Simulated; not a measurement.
Level of theory: DFT PBE, scalar-relativistic, plane waves, PAW. Settings: cutoff 420 eV, Γ-centred meshes spaced at most about 0.3 Å⁻¹, and about 0.25 Å⁻¹ or finer for metals (2π included), Gaussian smearing. No spin polarisation.

Each guess is relaxed in cell and atoms at zero pressure, on a coarse mesh first where it starts far from rest and then on a converged one. The steps can't lower the symmetry of the start, but it can rise. Energies are static (0 K, no zero-point motion).

Two unrelaxed guesses for Si2Bi2S:

A.

Space group P-3m1 (No. 164). a = 4.228 Å, b = 4.228 Å, c = 8.552 Å, α = 90.00°, β = 90.00°, γ = 120.00°
```csv
atom,site,symmetry,x,y,z
Si,2c,3m.,0.0000,0.0000,0.3084
Bi,2d,3m.,0.3333,0.6667,0.6844
S,1a,-3m.,0.0000,0.0000,0.0000
```

B.

Space group P6/mmm (No. 191). a = 3.960 Å, b = 3.960 Å, c = 9.501 Å, α = 90.00°, β = 90.00°, γ = 120.00°
```
atom  site  symmetry       x       y       z
  Si    2c      -6m2  0.3333  0.6667  0.0000
  Bi    2d      -6m2  0.3333  0.6667  0.5000
   S    1a     6/mmm  0.0000  0.0000  0.0000
```

Question: Where do they end, and which end is lower?

Answer: A ends lower, by 0.30 eV/atom. A: P-3m1 at 26.5 Å³/atom → P-3m1 at 31.5 Å³/atom; B: P6/mmm at 25.8 Å³/atom → P6/mmm at 25.9 Å³/atom. Counting S or Si atoms around Bi (for each partner element, those within 1.25 times its shortest distance or 1.15 times the sum of covalent radii, where it is the nearest in units of that sum or under 1.3), the end of A has Bi 3 and the end of B has Bi 2. End of A. Conventional cell: a = 4.227 Å, c = 10.173 Å. Around Si lie 1 S at 2.13 Å and 3 Bi at 2.73 Å; around Bi lie 3 Si at 2.73 Å; S has 2 Si at 2.13 Å. End of B. Conventional cell: a = 5.060 Å, c = 5.843 Å. Around Si lie 3 Si at 2.92 Å, 3 S at 2.92 Å and 2 Bi at 2.92 Å; Bi is surrounded by 3 Bi at 2.92 Å and 2 Si at 2.92 Å; S has 6 Si at 2.92 Å.

Ends held by symmetry can be saddle points. Neither end is the lowest form computed: that has space group P-3m1 (No. 164) and lies 38 meV/atom below the better end. Even the lowest of the cells shown lies +0.21 eV/atom against the elements. Weakly bound directions are ill-defined at this level, which has no dispersion term (P-3m1), and this can change margins and order among such cells. These runs have no spin–orbit coupling, which can matter for Bi. Some types were kept out of the candidates beforehand, so the set may lack a known form.
